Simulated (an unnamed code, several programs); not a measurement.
LiTaO3 (LiNbO3 type), relaxed with r2SCAN in the unnamed code (plane waves, PAW): it is trigonal, R3c (No. 161); a = 5.136 Å, c = 13.802 Å in the conventional setting, 10.51 Å³ an atom. Li has 6 O at 2.04–2.28 Å; Ta has 6 O at 1.91–2.07 Å; O has 2 Ta at 1.91–2.07 Å and 2 Li at 2.04–2.28 Å. The cell was then scaled with its shape and fractional coordinates held, which makes it stiffer than a relaxed compression. No spin polarisation and no zero-point or thermal motion; the cell was built from a prototype and may be hypothetical.

| V (Å³/atom) | E (meV/atom) |
| --- | --- |
| 9.879 | 31.61 |
| 10.194 | 7.51 |
| 10.510 | 0.00 |
| 11.140 | 25.40 |

(1) Pass a cubic E = c₀ + c₁u + c₂u² + c₃u³, with u = V − 10.431 Å³, through these points.

(2) Where is the minimum, and what bulk modulus follows?

(3) Predict the energy and the pressure at the withheld volume, 10.825 Å³.

Results:

(1) c₀ = 0.44, c₁ = -11.420, c₂ = 74.664, c₃ = -12.5644 (meV and Å³).

(2) dE/du = 0 at u = +0.078, so V₀ = 10.51 Å³. B = V₀ d²E/dV² = 10.51 × (2c₂ + 6c₃u) = 10.51 × 143.448 = 1507 meV/Å³, and 1 meV/Å³ is 0.16022 GPa: 242 GPa. A third-order Birch-Murnaghan fit to all five points gives 10.51 Å³ and 239 GPa.

(3) With u = +0.394: E ≈ 6.76 meV and P = −dE/dV ≈ -6.66 GPa. The run gives 6.65 meV and, from its stress, -6.62 GPa.

Run times: 5 of the runs behind this (r2SCAN single point; inputs of 10 atoms) needed 13 to 14 s of wall time each (median 14 s), on 2 threads of Arm Neoverse V1. Launch command: `dft run input.yaml --threads 2 --pin off --max-ram 3686MiB --backend cpu --events-out ev --progress --plain --runs-dir out`. The hosts were shared with other jobs. The unnamed code was a development build.
